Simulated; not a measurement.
## Lattice vibrations of Al3Fe at Γ

These are results of DFT PBE, scalar-relativistic, plane waves, PAW, not measurements. Plane waves to 420 eV; Γ-centred k mesh 6×6×6; Gaussian smearing of 0.01 eV. No spin polarisation. Phonons by linear response, acoustic sum rule imposed.

Relaxed structure:
```yaml
crystal:
  lattice:
    - [6.27767, 0.00000, 0.00000]
    - [0.00000, 6.27767, 0.00000]
    - [0.00000, 0.00000, 6.34767]
  atoms:
    - { symbol: Al, position: [0.50000, 0.00000, 0.50000] }
    - { symbol: Al, position: [0.00000, 0.50000, 0.50000] }
    - { symbol: Al, position: [0.34403, 0.65597, 0.23743] }
    - { symbol: Al, position: [0.34403, 0.65597, 0.76257] }
    - { symbol: Al, position: [0.65597, 0.34403, 0.76257] }
    - { symbol: Al, position: [0.65597, 0.34403, 0.23743] }
    - { symbol: Al, position: [0.00000, 0.50000, 0.00000] }
    - { symbol: Al, position: [0.50000, 0.00000, 0.00000] }
    - { symbol: Al, position: [0.84403, 0.84403, 0.26257] }
    - { symbol: Al, position: [0.15597, 0.15597, 0.26257] }
    - { symbol: Al, position: [0.84403, 0.84403, 0.73743] }
    - { symbol: Al, position: [0.15597, 0.15597, 0.73743] }
    - { symbol: Fe, position: [0.15469, 0.84531, 0.50000] }
    - { symbol: Fe, position: [0.84531, 0.15469, 0.50000] }
    - { symbol: Fe, position: [0.34531, 0.34531, 0.00000] }
    - { symbol: Fe, position: [0.65469, 0.65469, 0.00000] }
```

The cell was found from a proposed guess, not taken from experiment.

Optical modes at Γ:
| frequency (THz) | degeneracy |
| --- | --- |
| 3.31 | 1 |
| 3.35 | 2 |
| 4.65 | 1 |
| 4.81 | 2 |
| 4.85 | 1 |
| 5.82 | 1 |
| 5.90 | 2 |
| 6.35 | 2 |
| 6.74 | 1 |
| 7.01 | 1 |
| 7.25 | 1 |
| 7.50 | 1 |
| 7.75 | 2 |
| 7.95 | 2 |
| 7.98 | 1 |
| 8.08 | 1 |
| 8.25 | 1 |
| 8.26 | 2 |
| 8.32 | 1 |
| 8.42 | 1 |
| 8.57 | 1 |
| 8.95 | 1 |
| 9.25 | 2 |
| 9.86 | 1 |
| 10.20 | 1 |
| 10.74 | 2 |
| 11.08 | 2 |
| 11.17 | 1 |
| 11.88 | 1 |
| 12.23 | 2 |
| 12.26 | 1 |
| 12.67 | 1 |
| 12.90 | 2 |

All 45 optical modes at Γ are real: no displacement of atoms at fixed cell lowers the energy to second order. Strains and modes at other wave vectors aren't tested by this run.

Run time: the PBE phonon run behind this needed 6.7 min of wall time on 3 threads of Intel Xeon Gold 6455B (Sapphire Rapids), with a peak memory of 4.9 GiB. Launch command: `dft run input.yaml --threads 3 --pin off --max-ram 7680MiB --backend cpu --events-out ev --progress --plain --runs-dir out`. The host was shared with other jobs. The program was a development build.
